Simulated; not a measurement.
Theory: DFT PBE, scalar-relativistic, plane waves, PAW. Each cell gets a short relaxation within its symmetry: 420 eV, a coarse mesh through Γ, smearing of 0.2 eV, at most 16 steps to 0.08 eV/Å and 0.8 GPa. No spin polarisation. Energies are free energies per atom, good to about 0.1 eV/atom between metallic cells, end volumes are rough, and groups of ends are read at 0.1 Å.

Two unrelaxed guesses for PC2:

Cell 1.

```
P C
1.0
     0.00000    2.64392    2.64392
     2.64392    0.00000    2.64392
     2.64392    2.64392    0.00000
P C
1 2
Direct
  0.00000 0.00000 0.00000
  0.25000 0.25000 0.25000
  0.75000 0.75000 0.75000
```

Cell 2.

```
P C
1.0
     3.35777    0.00000    0.00000
     0.00000    3.35777    0.00000
     0.00000    0.00000    6.95769
P C
2 4
Direct
  0.00000 0.50000 0.72562
  0.50000 0.00000 0.27438
  0.00000 0.50000 0.36686
  0.50000 0.00000 0.63314
  0.50000 0.50000 0.00000
  0.00000 0.00000 0.00000
```

Task: Compare their energies before and after the relaxation.

Result: As given, cell 1 is lower by 0.51 eV/atom. Relaxed, cell 2 is lower by 0.31 eV/atom, so the order turns round. Cell 1 goes from Fm-3m at 12.3 Å³/atom to Fm-3m at 8.9 Å³/atom and gains 0.39 eV/atom. Cell 2 goes from P4/nmm at 13.1 Å³/atom to P4/nmm at 9.5 Å³/atom and gains 1.21 eV/atom. The closest pair in cell 1 goes from P–C at 2.29 Å to P–C at 2.05 Å. The closest pair in cell 2 goes from C–C at 2.37 Å to C–C at 1.89 Å. At the end: counting C atoms around P (those within 1.25 times the shortest such distance or 1.15 times the sum of covalent radii, 1.27 where that leaves under three), cell 1 has P 8 and cell 2 has P 5. The lowest end among all the guesses of this search lies 1.67 eV/atom under the better of the two.

Weakly bound directions are ill-defined at this level, which has no dispersion term (P4/nmm), and this can change margins and order among such cells.

Time and hardware: of two of the runs behind this (PBE cell relaxation; inputs of 3 to 6 atoms), the shorter needed 2.5 s of wall time and the longer 14 s, on one thread of Intel Xeon Platinum 8488C (Sapphire Rapids). Launch command: `dft run input.yaml --threads 1 --pin off --max-ram 2560MiB --backend cpu --events-out ev --progress --plain --runs-dir out`. The hosts were shared, so the times are rough. The program was a development build.
